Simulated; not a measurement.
Level of theory: DFT PBE, scalar-relativistic, plane waves, PAW. Several structures of ZrTa₃N₄ were relaxed, and the powder pattern of one of them was computed from 10° to 70° in 2θ (λ = 1.5406 Å; lines under 1 % are left out).

Cu Kα1 powder pattern (kinematic, no thermal factors).
2θ (°) (relative intensity): 15.07 (5), 22.69 (1), 30.41 (41), 34.77 (97), 35.62 (5), 38.08 (3), 41.92 (2), 46.85 (100), 52.66 (2), 59.20 (1), 62.32 (23), 63.27 (7)

Question: Which structure gives it?
A.

```
Zr Ta N
1.0
     2.97724    0.00000    0.00000
    -1.48862    2.57837    0.00000
     0.00000    0.00000   11.74953
Zr Ta N
1 3 4
Direct
  0.00000 0.00000 0.00000
  0.00000 0.00000 0.50000
  0.00000 0.00000 0.74785
  0.00000 0.00000 0.25215
  0.66667 0.33333 0.62528
  0.33333 0.66667 0.37472
  0.66667 0.33333 0.86462
  0.33333 0.66667 0.13538
```

B.

```
Zr Ta N
1.0
     3.14926    0.00000    0.00000
     0.00000    4.44483    0.00000
     0.00000    0.00000    6.32296
Zr Ta N
1 3 4
Direct
  0.00000 0.00000 0.00000
  0.50000 0.50000 0.25067
  0.00000 0.00000 0.50000
  0.50000 0.50000 0.74933
  0.00000 0.50000 0.50000
  0.50000 0.00000 0.74190
  0.00000 0.50000 0.00000
  0.50000 0.00000 0.25810
```

C.

```
Zr Ta N
1.0
    -2.22735    2.22735    4.45992
     2.22735   -2.22735    4.45992
     2.22735    2.22735   -4.45992
Zr Ta N
1 3 4
Direct
  0.00000 0.00000 0.00000
  0.25000 0.75000 0.50000
  0.75000 0.25000 0.50000
  0.50000 0.50000 0.00000
  0.74636 0.74636 0.00000
  0.25364 0.25364 0.00000
  0.00000 0.50000 0.50000
  0.50000 0.00000 0.50000
```

Answer: A. Its strongest line, at 2θ = 46.85°, has d = λ/(2 sin θ) = 1.938 Å and is the (1 0 4) reflection of the conventional P-3m1 cell with a = 2.977 Å, c = 11.750 Å. The others have their strongest lines at 34.8° (B); 34.8° (C).

The cells needn't be stable.
